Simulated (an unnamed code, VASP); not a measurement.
## SnS2: VASP beside the unnamed code

INCAR

```
ALGO     = Normal         # electronic algorithm
EDIFF    = 1E-7           # SCF threshold, eV
ENCUT    = 520            # plane-wave cutoff, eV
GGA      = PE             # functional
ISIF     = 2              # what is computed and relaxed
ISMEAR   = -1             # smearing method
LASPH    = T              # aspherical terms in the spheres
LCHARG   = F              # write CHGCAR
LREAL    = F              # projectors in reciprocal space
LWAVE    = F              # write WAVECAR
NBANDS   = 20             # bands
NELM     = 100            # most SCF steps
PREC     = Accurate       # precision mode
SIGMA    = 0.05           # smearing width, eV
```

Contents of KPOINTS:

```
k-points
0
Gamma
  8 8 8
```

File POSCAR:

```
SnS2
1.0
    1.8514300000      1.0689200000      7.0317000000
   -1.8514300000      1.0689200000      7.0317000000
    0.0000000000     -2.1378500000      7.0317000000
Sn S
1 2
Direct
    0.0000000000      0.0000000000      0.0000000000
    0.2632900000      0.2632900000      0.2632900000
    0.7367100000      0.7367100000      0.7367100000
```

The input input.yaml:

```yaml
crystal:
  lattice:
    - [1.85143, 1.06892, 7.0317]
    - [-1.85143, 1.06892, 7.0317]
    - [0.0, -2.13785, 7.0317]
  atoms:
    - { symbol: Sn, position: [0.0, 0.0, 0.0] }
    - { symbol: S, position: [0.26329, 0.26329, 0.26329] }
    - { symbol: S, position: [0.73671, 0.73671, 0.73671] }
hamiltonian:
  xc: pbe
  pseudopotentials: { kind: paw }
kpoints:
  mp_grid: { grid: [8, 8, 8] }
scf:
  occupations: { method: fermi_dirac, width: 0.05 }
output:
  forces: true
  stress: true
  eigenvalues: true
```

The cell was built by a generator and needn't be a form met in nature.

Alike in both runs: task single point; functional PBE; k mesh 8 × 8 × 8; occupations fermi-dirac, width 0.05 eV; no spin polarisation.

|  | VASP | unnamed code |
| --- | --- | --- |
| version | VASP 6.6.1 | unnamed code |
| potentials or method | VASP PAW PBE potentials, release 64 (Sn_d, S) | unnamed-code PAW |
| plane-wave cutoff (eV) | 520 | 420 |
| valence electrons in the cell | 26 | 26 |

```tsv
	VASP	unnamed code	unnamed code less VASP
gap on the k mesh at the Fermi level (eV)	1.47	1.47	+0.002
least direct gap on the mesh (eV)	1.69	1.69	+0.001
pressure (GPa)	-0.1	0.0	+0.10
```

The functional is the same, so the differences come from potentials, cutoffs and numerics.

Caveats: spin-orbit coupling is left out, which moves the levels of the heavy elements. A k mesh can miss the band edges.

Run times:

|  | VASP | unnamed code |
| --- | --- | --- |
| wall time | not given | 2.1 s |
| run on | 1 core | 2 threads |
| processor | Intel Xeon Platinum 8375C (Ice Lake) | Arm Neoverse V2 |
| launch command | `mpirun -np 1 vasp_std > vasp.out` | `dft run input.yaml --threads 2 --pin off --max-ram 5632MiB --backend cpu --events-out ev --progress --plain --runs-dir out` |

Each time is that of a single run on a host shared with other jobs, which can slow it. A run may also have computed things that aren't shown. The unnamed code was a development build.
